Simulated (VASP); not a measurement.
# BaO (P6_3/mmc) in VASP: notebook

The runs below take BaO through single point, with PBE, r2SCAN.

Program: VASP 6.6.1. These are calculated values, not measurements. Logs are shortened: lines on timing, memory, paths and dates and some standing lists are left out, and cuts for length are marked.

**1. The cell of the first run**

It takes space group P6_3/mmc (No. 194, hexagonal). The conventional cell has a = 4.703 Å, b = 4.703 Å, c = 5.783 Å, α = 90.00°, β = 90.00°, γ = 120.00°. Ba (site symmetry -6m2) has 5 O at 2.72 to 2.89 Å as nearest neighbours. O (site symmetry -6m2) is surrounded by 5 Ba at 2.72 to 2.89 Å.

The cell was built by a generator and needn't be a form met in nature.

**2. Single point, PBE (hydrostatic strain +3.7%)**

Input file INCAR:

```
SYSTEM = BaO
ALGO = Fast
EDIFF = 1E-7
ENCUT = 520
GGA = PE
ISIF = 2
ISMEAR = -1
LASPH = .TRUE.
LCHARG = .TRUE.
LELF = .TRUE.
LREAL = .FALSE.
LVHAR = .TRUE.
LWAVE = .FALSE.
NBANDS = 24
NELM = 100
PREC = Accurate
SIGMA = 0.02
```

Input file KPOINTS:

```
k-points
0
G
  6 6 6
  0 0 0
```

Input file POSCAR:

```
BaO
1.0
    4.7030465936      0.0000000000      0.0000000000
   -2.3515232968      4.0729578252      0.0000000000
    0.0000000000      0.0000000000      5.7834998654
Ba O
2 2
Direct
    0.3333333333      0.6666666667      0.2500000000
    0.6666666667      0.3333333333      0.7500000000
    0.6666666667      0.3333333333      0.2500000000
    0.3333333333      0.6666666667      0.7500000000
```

Potentials or basis: VASP PAW PBE potentials, release 64 (Ba_sv, O).

Run with:

```
$ cat potpaw_PBE.64/Ba_sv/POTCAR potpaw_PBE.64/O/POTCAR > POTCAR
$ mpirun -np 1 vasp_std > vasp.out
```

OUTCAR:

```text
SYSTEM = BaO
   EDIFF = 1E-7
   ENCUT = 520
   GGA = PE
   ISIF = 2
   ISMEAR = -1
   LASPH = .TRUE.
   LREAL = .FALSE.
   NELM = 100
   PREC = Accurate

 ion  position               nearest neighbor table
   1  0.333  0.667  0.250-   3 2.72   3 2.72   3 2.72   4 2.89   4 2.89   2 3.97   2 3.97   2 3.97
                             2 3.97   2 3.97   2 3.97
   2  0.667  0.333  0.750-   4 2.72   4 2.72   4 2.72   3 2.89   3 2.89   1 3.97   1 3.97   1 3.97
                             1 3.97   1 3.97   1 3.97
   3  0.667  0.333  0.250-   1 2.72   1 2.72   1 2.72   2 2.89   2 2.89
   4  0.333  0.667  0.750-   2 2.72   2 2.72   2 2.72   1 2.89   1 2.89

  LATTYP: Found a hexagonal cell.
 ALAT       =     4.7030465936
 C/A-ratio  =     1.2297347582

  Lattice vectors:

 A1 = (   4.7030465936,   0.0000000000,   0.0000000000)
 A2 = (  -2.3515232968,   4.0729578252,   0.0000000000)
 A3 = (   0.0000000000,   0.0000000000,   5.7834998654)

Analysis of symmetry for initial positions (statically):
=====================================================================
 Subroutine PRICEL returns:
 Original cell was already a primitive cell.

 Routine SETGRP: Setting up the symmetry group for a
 hexagonal supercell.

 Subroutine GETGRP returns: Found 24 space group operations
 (whereof 12 operations were pure point group operations)
 out of a pool of 24 trial point group operations.

The static configuration has the point symmetry D_3d.
 The point group associated with its full space group is D_6h.

Analysis of symmetry for dynamics (positions and initial velocities):
=====================================================================
 Subroutine PRICEL returns:
 Original cell was already a primitive cell.

 Routine SETGRP: Setting up the symmetry group for a
 hexagonal supercell.

 Subroutine GETGRP returns: Found 24 space group operations
 (whereof 12 operations were pure point group operations)
 out of a pool of 24 trial point group operations.

The dynamic configuration has the point symmetry D_3d.
 The point group associated with its full space group is D_6h.

 Subroutine INISYM returns: Found 24 space group operations
 (whereof 12 operations are pure point group operations),
 and found     1 'primitive' translations

----------------------------------------------------------------------------------------

                                     Primitive cell

  volume of cell :     110.7847

  direct lattice vectors                    reciprocal lattice vectors
     4.703046594  0.000000000  0.000000000     0.212628129  0.122760908  0.000000000
    -2.351523297  4.072957825  0.000000000     0.000000000  0.245521816  0.000000000
     0.000000000  0.000000000  5.783499865     0.000000000  0.000000000  0.172905684

  length of vectors
     4.703046594  4.703046594  5.783499865     0.245521816  0.245521816  0.172905684

  position of ions in fractional coordinates (direct lattice)
     0.333333333  0.666666667  0.250000000
     0.666666667  0.333333333  0.750000000
     0.666666667  0.333333333  0.250000000
     0.333333333  0.666666667  0.750000000

  ion indices of the primitive-cell ions
   primitive index   ion index
                 1           1
                 2           2
                 3           3
                 4           4

----------------------------------------------------------------------------------------

 KPOINTS: k-points

Automatic generation of k-mesh.
 Grid dimensions read from file:
 generate k-points for:    6    6    6

 Generating k-lattice:

  Cartesian coordinates                     Fractional coordinates (reciprocal lattice)
     0.035438022  0.020460151  0.000000000     0.166666667 -0.000000000  0.000000000
     0.000000000  0.040920303  0.000000000     0.000000000  0.166666667  0.000000000
     0.000000000  0.000000000  0.028817614     0.000000000  0.000000000  0.166666667

  Length of vectors
     0.040920303  0.040920303  0.028817614

  Shift w.r.t. Gamma in fractional coordinates (k-lattice)
     0.000000000  0.000000000  0.000000000

 Subroutine IBZKPT returns following result:
 ===========================================

 Found     28 irreducible k-points:

 Following reciprocal coordinates:
            Coordinates               Weight
  0.000000  0.000000  0.000000      1.000000
  0.166667  0.000000  0.000000      6.000000
  0.333333  0.000000  0.000000      6.000000
  0.500000  0.000000  0.000000      3.000000
  0.166667  0.166667  0.000000      6.000000
  0.333333  0.166667  0.000000     12.000000
[... 16 lines left out ...]
  0.166667  0.000000  0.500000      6.000000
  0.333333  0.000000  0.500000      6.000000
 [... further k-points ...]
   k-points           NKPTS =     28   k-points in BZ     NKDIM =     28   number of bands    NBANDS=     24
   number of dos      NEDOS =    301   number of ions     NIONS =      4
   total plane-waves  NPLWV =  62208
   dimension x,y,z NGX =    36 NGY =   36 NGZ =   48
   dimension x,y,z NGXF=    72 NGYF=   72 NGZF=   96
   ions per type =               2   2
   NGX,Y,Z   is equivalent  to a cutoff of  12.73, 12.73, 13.80 a.u.
   NGXF,Y,Z  is equivalent  to a cutoff of  25.45, 25.45, 27.60 a.u.
 SYSTEM =  BaO
   PREC   = accura    normal or accurate (medium, high low for compatibility)
   ISTART =      0    job   : 0-new  1-cont  2-samecut
   ICHARG =      2    charge: 1-file 2-atom 10-const
   ISPIN  =      1    spin polarized calculation?
   LNONCOLLINEAR =      F non collinear calculations
   LSORBIT =      F    spin-orbit coupling
   LASPH  =      T    aspherical Exc in radial PAW
   ENCUT  =  520.0 eV  38.22 Ry    6.18 a.u.   8.74  8.74 10.75*2*pi/ulx,y,z
   NELM   =    100;   NELMIN=  2; NELMDL= -5     # of ELM steps
   EDIFF  = 0.1E-06   stopping-criterion for ELM
   LREAL  =      F    real-space projection
   EDIFFG = 0.1E-05   stopping-criterion for IOM
   NSW    =      0    number of steps for IOM
   IBRION =     -1    ionic relax: 0-MD 1-quasi-New 2-CG
   NFREE  =      0    steps in history (QN), initial steepest desc. (CG)
   ISIF   =      2    stress and relaxation
   ISYM   =      2    0-nonsym 1-usesym 2-fastsym
   POTIM  = 0.5000    time-step for ionic-motion
   TEBEG  =    0.0;   TEEND  =   0.0 temperature during run
   PSTRESS=    0.0 pullay stress
   NELECT =      32.0000    total number of electrons
   NUPDOWN=      -1.0000    fix difference up-down
   EMIN   =  10.00;   EMAX   =-10.00  energy-range for DOS
   EFERMI =   0.00;   METHOD = LEGACY
   ISMEAR =    -1;   SIGMA  =   0.02  broadening in eV -4-tet -1-fermi 0-gaus
   EFERMI_NEDOS =   21; number of points for ismear=-14 and -15
   IALGO  =     68    algorithm
   IMIX   =      4    mixing-type and parameters
     AMIX     =   0.40;   BMIX     =  1.00
     AMIX_MAG =   1.60;   BMIX_MAG =  1.00
  volume/ion in A,a.u.               =      27.70       186.90
  Fermi-wavevector in a.u.,A,eV,Ry     =   1.082177  2.045017 15.933870  1.171106
  Thomas-Fermi vector in A             =   2.218212
   LORBIT       =      0    0 simple, 1 ext, 2 COOP (PROOUT), +10 PAW based schemes
   GGA     = PE    functional components
   LHFCALC =     F    Hartree Fock is set to
   AEXX    =    0.0000 exact exchange contribution
   IVDW    =     0    specifies the selected vdW correction
   LEPSILON=     F    determine dielectric tensor
   LRPA    =     F    only Hartree local field effects (RPA)
 non-spin polarized calculation
 RMM-DIIS sequential band-by-band and
  energy-cutoff  :      520.00
  volume of cell :      110.78
 maximum number of plane-waves:      3015
 NGX is ok and might be reduce to    36
   NGX = 17   NGY = 17   NGZ = 21

 number of electron      31.9999992 magnetization

 Free energy of the ion-electron system (eV)
  ---------------------------------------------------
  ext. energy  EPLUGINS =         0.00000000
  ---------------------------------------------------
  free energy    TOTEN  =       -23.49771817 eV

  energy without entropy =      -23.49771817  energy(sigma->0) =      -23.49771817

 E-fermi :   0.9757     XC(G=0):  -8.2137

 val. band max:        0.5190218857   @ k =   0.3333   0.3333   0.0000
 cond. band min:       2.7202655710   @ k =   0.0000   0.0000   0.0000
 fundamental gap:      2.2012436852
 Fermi energy:         0.9756833225

 k-point     1 :       0.0000    0.0000    0.0000
  band No.  band energies     occupation
      1     -25.4003      2.00000
      2     -25.1991      2.00000
      3     -14.3311      2.00000
      4     -14.2336      2.00000
      5     -11.1462      2.00000
      6     -10.6440      2.00000
[... 16 lines left out ...]
     23       7.4733      0.00000
     24       7.9365      0.00000

 k-point     2 :       0.1667    0.0000    0.0000
  band No.  band energies     occupation
      1     -25.3819      2.00000
      2     -25.2041      2.00000
      3     -14.4150      2.00000
      4     -14.3242      2.00000
      5     -11.0831      2.00000
      6     -10.6896      2.00000
[... 16 lines left out ...]
     23       7.3142      0.00000
     24       7.4207      0.00000

 k-point     3 :       0.3333    0.0000    0.0000
  band No.  band energies     occupation
      1     -25.3379      2.00000
      2     -25.2212      2.00000
      3     -14.5658      2.00000
      4     -14.4993      2.00000
      5     -10.9202      2.00000
      6     -10.7712      2.00000
[... 16 lines left out ...]
     23       7.1716      0.00000
     24       7.2579      0.00000
[... 514 lines left out ...]
 k-point    23 :       0.1667    0.0000    0.5000
  band No.  band energies     occupation
      1     -25.2920      2.00000
      2     -25.2920      2.00000
      3     -14.4983      2.00000
      4     -14.4983      2.00000
      5     -10.5028      2.00000
      6     -10.5028      2.00000
[... 16 lines left out ...]
     23       7.9619      0.00000
     24       7.9628      0.00000

 k-point    24 :       0.3333    0.0000    0.5000
  band No.  band energies     occupation
      1     -25.2776      2.00000
      2     -25.2776      2.00000
      3     -14.6605      2.00000
      4     -14.6605      2.00000
      5     -10.5493      2.00000
      6     -10.5493      2.00000
[... 16 lines left out ...]
     23       7.3232      0.00000
     24       7.3232      0.00000

 [... further k-points ...]

------------------------ aborting loop because EDIFF is reached ----------------------------------------

  FORCE on cell =-STRESS in cart. coord.  units (eV):
  Direction    XX          YY          ZZ          XY          YZ          ZX
  --------------------------------------------------------------------------------------
  -------------------------------------------------------------------------------------
  Total       -2.3133197     -2.3133197     -2.3615403     -0.0000000     -0.0000000      0.0000000
  in kB      -33.4554069    -33.4554069    -34.1527769     -0.0000000     -0.0000000      0.0000000
  external PRESSURE =     -33.6878636 kB  Pullay stress =       0.0000000 kB

 VOLUME and BASIS-vectors are now :
 -----------------------------------------------------------------------------
  energy-cutoff  :      520.00
  volume of cell :      110.78
      direct lattice vectors                 reciprocal lattice vectors
     4.703046594  0.000000000  0.000000000     0.212628129  0.122760908  0.000000000
    -2.351523297  4.072957825  0.000000000     0.000000000  0.245521816  0.000000000
     0.000000000  0.000000000  5.783499865     0.000000000  0.000000000  0.172905684

 POSITION                                       TOTAL-FORCE (eV/Angst)
 -----------------------------------------------------------------------------------
     -0.00000      2.71531      1.44587        -0.000000      0.000000     -0.000000
      2.35152      1.35765      4.33762         0.000000     -0.000000     -0.000000
      2.35152      1.35765      1.44587        -0.000000      0.000000      0.000000
     -0.00000      2.71531      4.33762         0.000000     -0.000000      0.000000
 -----------------------------------------------------------------------------------
    total drift:                               -0.000000      0.000000     -0.000000

  FREE ENERGIE OF THE ION-ELECTRON SYSTEM (eV)
  ---------------------------------------------------
  free  energy   TOTEN  =       -23.4977181692 eV

  energy  without entropy=      -23.4977181692  energy(sigma->0) =      -23.49771817
```

It took 1.8 min on 1 thread of Intel Xeon Platinum 8259CL at 2.50GHz (Skylake/Cascade Lake), shared host; peak memory 0.27 GiB.

What came out:

```
Free energy            : -23.4977 eV
Pressure               : -3.4 GPa
Band gap on the k mesh : 2.20 eV, indirect (least direct gap 2.21 eV)
```

Caveat: spin-orbit coupling is left out, which moves the levels of the heavy elements. A k mesh can miss the band edges.

**3. Single point, r2SCAN (hydrostatic strain +3.7%)**

POSCAR is that of step 2.

Input file INCAR.step1:

```
ALGO     = Normal         # electronic algorithm
EDIFF    = 1E-4           # SCF threshold, eV
ENCUT    = 520            # plane-wave cutoff, eV
GGA      = PE             # functional
ISMEAR   = 0              # smearing method
LASPH    = T              # aspherical terms in the spheres
LCHARG   = F              # write CHGCAR
LREAL    = F              # projectors in reciprocal space
LWAVE    = T              # write WAVECAR
NBANDS   = 24             # bands
NELM     = 100            # most SCF steps
PREC     = Accurate       # precision mode
SIGMA    = 0.01           # smearing width, eV
```

Input file INCAR.step2:

```
ALGO     = Normal         # electronic algorithm
EDIFF    = 1E-6           # SCF threshold, eV
ENCUT    = 520            # plane-wave cutoff, eV
ISIF     = 2              # what is computed and relaxed
ISMEAR   = 0              # smearing method
ISTART   = 1            
LASPH    = T              # aspherical terms in the spheres
LCHARG   = T              # write CHGCAR
LELF     = T              # ELF
LMIXTAU  = T            
LREAL    = F              # projectors in reciprocal space
LVHAR    = T            
LWAVE    = F              # write WAVECAR
METAGGA  = R2SCAN         # meta-GGA
NBANDS   = 24             # bands
NELM     = 100            # most SCF steps
PREC     = Accurate       # precision mode
SIGMA    = 0.01           # smearing width, eV
```

Input file KPOINTS:

```
k-points
0
Gamma
  6 6 6
```

Potentials or basis: VASP PAW PBE potentials, release 64 (Ba_sv, O).

Run with:

```
$ cat potpaw_PBE.64/Ba_sv/POTCAR potpaw_PBE.64/O/POTCAR > POTCAR
$ cp INCAR.step1 INCAR
$ mpirun -np 1 vasp_std > vasp.out
$ cp INCAR.step2 INCAR
$ mpirun -np 1 vasp_std > vasp.out
```

It took 3.6 min on 1 thread of Intel Xeon Platinum 8259CL at 2.50GHz (Skylake/Cascade Lake), shared host; peak memory 0.28 GiB.

Results (log left out):

| Property | Result |
| --- | --- |
| Free energy | -75.3557 eV |
| Pressure | -4.2 GPa |
| Band gap on the k mesh | 2.47 eV, indirect (least direct gap 2.48 eV) |

Stress tensor (GPa, compression positive):
```
-4.12  0.00  0.00
 0.00 -4.12  0.00
 0.00  0.00 -4.50
```

Levels at points of the mesh, in eV from the valence-band top:
```
           k point  band 12  band 13  band 14  band 15  band 16  band 17  band 18  band 19  band 20  band 21
(0.00, 0.00, 0.00)    -1.03    -0.77    -0.77    -0.18    -0.01     2.47     5.17     5.17     5.76     6.90
(0.50, 0.00, 0.00)    -0.71    -0.32    -0.30    -0.20    -0.16     3.69     3.94     4.21     5.98     7.14
(0.00, 0.00, 0.50)    -1.00    -1.00    -1.00    -0.97    -0.97     3.84     3.84     6.50     6.50     6.50
(0.50, 0.00, 0.50)    -1.24    -0.79    -0.79    -0.31    -0.31     4.13     4.13     6.24     6.24     6.81
```

Caveat: the PAW data sets were made with another functional, which shifts forces and pressure a little; spin-orbit coupling is left out, which moves the levels of the heavy elements. A k mesh can miss the band edges.
